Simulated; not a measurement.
This ZrO₂ structure is the end of a relaxation. The cell was found from a structure generator's guess, not taken from experiment.

Level of theory: DFT PBE, scalar-relativistic, plane waves, PAW. Cutoff 420 eV, Γ-centred mesh, Gaussian smearing, collinear spin.

```cif
data_structure
_symmetry_space_group_name_H-M 'P 1'
_symmetry_Int_Tables_number 1
_cell_length_a 4.1156
_cell_length_b 4.1156
_cell_length_c 8.1664
_cell_angle_alpha 90.000
_cell_angle_beta 90.000
_cell_angle_gamma 90.000
_cell_volume 138.33
loop_
_atom_site_label
_atom_site_type_symbol
_atom_site_fract_x
_atom_site_fract_y
_atom_site_fract_z
_atom_site_occupancy
Zr1 Zr 0.00000 0.00000 0.00000 1
Zr2 Zr 0.00000 0.00000 0.50000 1
O1 O 0.50000 0.00000 0.00000 1
O2 O 0.00000 0.50000 0.00000 1
O3 O 0.00000 0.00000 0.26837 1
O4 O 0.00000 0.00000 0.73163 1
```

Energies over the elements count from the elements' standard structures at the same level (O₂ as a molecule), with no fitted energy shifts.

**Question.** Find its symmetry and describe it.

**Answer.** P4/mmm (No. 123). Conventional cell: a = 4.116 Å, c = 8.166 Å. Zr on its first site is surrounded by 4 O at 2.06 Å and 2 O at 2.19 Å; Zr on its second site is surrounded by 2 O at 1.89 Å; around O on a site of symmetry mmm lie 2 Zr at 2.06 Å; O on a site of symmetry 4mm has 1 Zr at 1.89 Å and 1 Zr at 2.19 Å.

**Question.** How far does it lie from the elements in energy?

**Answer.** −1.86 eV/atom. It lies below the elements, which doesn't yet make it stable against other compounds or structures.

**Question.** Is it a metal?

**Answer.** Yes, bands cross the Fermi level on the 10×10×6 mesh.

**Question.** Which magnetic moments does it keep?

**Answer.** 0.16 μB per atom net, the space between the atoms included; by site: O 0.4 (×2) μB.

**Question.** From what recipe could a structure generator have reached it?

**Answer.** One such recipe: ordered vacancies on the anion sites of rhenium trioxide (P4/mmm, No. 123). Other recipes can lead to the same cell.

The last run used collinear spin, a 10×10×6 mesh (in the run's order of axes) for its 6-atom cell and Gaussian smearing of 0.10 eV. Another magnetic order may lie lower. A structure relaxed within its symmetry needn't be a true minimum.

Wall-clock times with 6 atoms in the input, where recorded: PBE single point (2 runs), 3.9 to 17 s each; PBE cell relaxation (2 runs), 26 s to 5.4 min each. They ran on one thread of Intel Xeon Platinum 8488C (Sapphire Rapids). Launch command: `dft run input.yaml --threads 1 --pin off --max-ram 2048MiB --backend cpu --events-out ev --progress --plain --runs-dir out`. The times give a sense of scale, and aren't a controlled comparison. The hosts were shared with other jobs. The program was a development build.
